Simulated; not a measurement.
# Structure optimisation: nickel, beta-Sn type

Computed with an electronic-structure code, DFT, BLYP, plane waves (420 eV) with PAW, scalar-relativistic. (PAW data from PBE, frozen cores regenerated.)

k-point mesh 15×15×10, Fermi-Dirac smearing 0.05 eV, starting moments 0.80, -0.80 μB. Cell and atoms relax.

Starting structure:

```yaml
crystal:
  lattice:
    - [-2.1910720922, 2.1910720922, 1.1963253623]
    - [2.1910720922, -2.1910720922, 1.1963253623]
    - [2.1910720922, 2.1910720922, -1.1963253623]
  atoms:
    - { symbol: Ni, position: [0.0, 0.0, 0.0], spin: 0.8 }
    - { symbol: Ni, position: [0.75, 0.25, 0.5], spin: -0.8 }
hamiltonian:
  xc: blyp
  pseudopotentials:
    kind: paw
    paw:
      Ni: "pseudopotentials/Ni.paw"
basis:
  ecutwfc: 420
  fft_grid_basis: typed
kpoints:
  mp_grid: { grid: [15, 15, 10], shift: [0, 0, 0] }
magnetization:
  spin_polarized: true
scf:
  occupations: { method: fermi_dirac, width: 0.05 }
relax:
  max_steps: 60
  f_tol: 0.01
  cell: {}
```

Task: What cell does the relaxation end in?

Result: Fddd (spin ignored) with a = 2.492 Å, b = 4.389 Å, c = 8.501 Å; 11.62 Å³ per atom against 11.49 at the start (1.2 %).

The cell has left the beta-Sn structure type; it ends in Fddd.

Task: How much energy does the relaxation gain?

Result: 346.8 meV per atom.

The k-point mesh keeps fewer symmetry operations than the starting structure has, so the cell can leave it.

Task: Which magnetic state does it end in?

Result: ferromagnetic, net 0.63 μB per atom; moments -0.67 ×2 μB.

Cost: the BLYP relaxation behind this (2 atoms in its input) took 18 min of wall time on 2 threads of Intel Xeon Platinum 8488C (Sapphire Rapids). The host was shared, so the time is rough. The program was a development build.
